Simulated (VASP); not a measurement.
LaP:

```
La P
1.0
     3.44269    0.00000    0.00000
    -1.72134    2.98146    0.00000
     0.00000    0.00000    5.79213
La P
1 1
Direct
  0.00000 0.00000 0.00000
  0.00000 0.00000 0.50000
```

The cell was built by a generator and needn't be a form met in nature.

```yaml
Program: VASP 6.6.1
Task: single point
Functional: PBE
Potentials_or_basis: VASP PAW PBE potentials, release 64 (La, P)
Cutoff: 520 eV
k_mesh: 9 × 9 × 5
Occupations: fermi-dirac, width 0.05 eV
Spin: no spin polarisation
```

On this cell: pressure -0.1 GPa; largest force under 0.003 eV/Å; band gap on the k mesh none (metal or under the smearing width).

The same run follows on a disturbed copy (atoms moved at random, drawn with an rms of 0.05 Å):

```
La P
1.0
     3.44269    0.00000    0.00000
    -1.72134    2.98146    0.00000
     0.00000    0.00000    5.79213
La P
1 1
Direct
  0.01239 0.98720 0.99478
  0.98869 0.98985 0.50612
```

Task: What does the disturbed cell give?

Result: The energy (extrapolated to zero smearing) moves by -0.3 meV/atom; pressure -0.1 GPa; largest force 0.494 eV/Å; band gap on the k mesh none (metal or under the smearing width).

Forces on the atoms (eV/Å):
```
La   0.305 -0.028  0.387
P   -0.305  0.028 -0.387
```

Stress tensor (GPa, compression positive):
```
 0.40  0.00  0.24
 0.00  0.43 -0.02
 0.24 -0.02 -1.05
```

Cost: of two timed runs behind this (PBE single point; inputs of 2 atoms), the shorter took 41 s of wall time and the longer 2.8 min, on one MPI rank of Intel Xeon Platinum 8488C (Sapphire Rapids). Launch command: `mpirun -np 1 vasp_std > vasp.out`. The hosts were shared with other jobs, which can slow a run.
